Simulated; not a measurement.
Method: DFT PBE, scalar-relativistic, plane waves, PAW. All cells share a 420 eV cutoff and Γ-centred k meshes spaced at most about 0.3 Å⁻¹ (about 0.25 or finer for metals, 2π included). No spin polarisation.

These are static total energies at zero pressure.

Task: Which of these relaxed structures of SnGe₃Se₄ is the lowest in energy?
A. Space group Pm-3m (No. 221), cubic, a = 5.775 Å. Sn has 6 Se at 2.89 Å; around Ge lie 6 Se at 2.89 Å; Se on a site of symmetry m-3m has 6 Ge at 2.89 Å; Se on a site of symmetry 4/mmm is surrounded by 2 Sn at 2.89 Å and 4 Ge at 2.89 Å.
B. Space group Pmmm (No. 47), orthorhombic, a = 4.073 Å, b = 5.778 Å, c = 8.171 Å. Around Sn lie 6 Se at 2.89–2.96 Å; around Ge on a site of symmetry mm2 lie 6 Se at 2.86–2.91 Å; Ge on a site of symmetry mmm has 6 Se at 2.81–2.89 Å; Se on a site of symmetry mm2 is surrounded by 4 Ge at 2.81–2.89 Å and 2 Sn at 2.96 Å; 2 more sites not described.

Result: B. The other, A, lies 11 meV/atom higher. Counting Ge or Se atoms around Sn (for each partner element, those within 1.25 times its shortest distance or 1.15 times the sum of covalent radii, where it is the nearest in units of that sum or under 1.3): B has Sn 6; A has Sn 6. Both come from invented guesses. The lowest form computed isn't among them: it has Sn and Ge ordered on rock salt sites, space group R-3m (No. 166), 23.9 Å³/atom and lies 10 meV/atom below the best shown.

For metals, differences of a few meV/atom aren't resolved. Cells relaxed within their symmetry can be saddle points. Some types were kept out of the candidates beforehand, so the set may lack a known form.
